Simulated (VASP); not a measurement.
Input of a VASP 6.6.1 run:

INCAR

```
SYSTEM = Se
PREC = Accurate ; ENCUT = 520
EDIFF = 1E-7 ; ISMEAR = 0
SIGMA = 0.1 ; LREAL = .FALSE.
LASPH = .TRUE. ; NELM = 100
ALGO = Normal ; ISIF = 2
LWAVE = .FALSE. ; LCHARG = .TRUE.
GGA = PS ; LELF = .TRUE.
LVHAR = .TRUE. ; NBANDS = 20
```

Contents of KPOINTS:

```
regular mesh
0
G
  6 6 2
  0 0 0
```

POSCAR

```
Se
1.0
    3.6397805508      0.0000000000      0.0000000000
   -1.8198902754      3.1521424212      0.0000000000
    0.0000000000      0.0000000000      9.9132234514
Se
4
Direct
    0.0000000000      0.0000000000      0.2500000000
    0.0000000000      0.0000000000      0.7500000000
    0.3333333333      0.6666666667      0.7500000000
    0.6666666667      0.3333333333      0.2500000000
```

Potentials or basis: VASP PAW PBE potentials, release 64 (Se).

Command:

```sh
$ cat potpaw_PBE.64/Se/POTCAR > POTCAR
$ mpirun -np 1 vasp_std > vasp.out
```

Predict the band gap on the k mesh.

none (metal or under the smearing width).

What does it give for the pressure?

46.9 GPa.

Stress tensor (GPa, compression positive):
```
70.48  0.00  0.00
 0.00 70.48  0.00
 0.00  0.00 -0.26
```

Caveat: the pressure on the cell as given is tens of GPa; the PAW data sets were made with another functional, which shifts forces and pressure a little; this functional lacks dispersion, which binds the layers, so the pressure and a relaxed spacing across them are unreliable.

Cost: the PBEsol single point behind this (4 atoms in its input) took 27 s (wall time) on one MPI rank of AMD EPYC 9R14 (Zen 4). The host was shared, so the time is rough.
